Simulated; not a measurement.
Method: DFT PBE, scalar-relativistic, plane waves, PAW. All cells share a 420 eV cutoff and Γ-centred k meshes spaced about 0.3 Å⁻¹ or finer (0.25 for metals, 2π included). No spin polarisation in the final relaxations.

Temperature and zero-point effects are left out. All come from trial cells, and lower structures may exist.

Question: Which of these relaxed structures of Nb2SiO is the lowest in energy?
A.

```xyz
8
Lattice="-3.3017 3.3017 2.5855 3.3017 -3.3017 2.5855 3.3017 3.3017 -2.5855" Properties=species:S:1:pos:R:3 pbc="T T T"
Nb    4.4844    1.1827    0.0000
Nb    2.1190    1.1827    2.5855
Nb    1.1827    2.1190    0.0000
Nb   -1.1827    2.1190    2.5855
Si    0.0000    0.0000    1.2927
Si    0.0000    0.0000    3.8782
O     3.3017    0.0000    1.2927
O     0.0000    3.3017    1.2927
```

B.

```xyz
4
Lattice="4.2309 0.0000 0.0000 0.0000 4.2309 0.0000 0.0000 0.0000 3.3180" Properties=species:S:1:pos:R:3 pbc="T T T"
Nb    0.0000    2.1154    1.6590
Nb    2.1154    0.0000    1.6590
Si    2.1154    2.1154    0.0000
O     0.0000    0.0000    1.6590
```

Answer: B. It has space group P4/mmm (No. 123); the next, A, with space group I4/mcm (No. 140), lies 181 meV/atom higher. Counting Nb or Si atoms around O (for each partner element, those within 1.25 times its shortest distance or 1.15 times the sum of covalent radii, where it is the nearest in units of that sum or under 1.3), the lowest and the next both have O 4.

With atoms moved at random, P4/mmm came back. Without a clear test, and held by symmetry: I4/mcm. Some candidate types were left out of the draw beforehand, so a known form may be missing.

Run times: 4 of the runs behind this (PBE cell relaxation; inputs of 4 to 8 atoms) took 16 s to 1.7 min of wall time each, on one thread of Arm Neoverse V1. Launch command: `dft run input.yaml --threads 1 --pin off --max-ram 2560MiB --backend cpu --events-out ev --progress --plain --runs-dir out`. The hosts were shared, and the program was a development build.
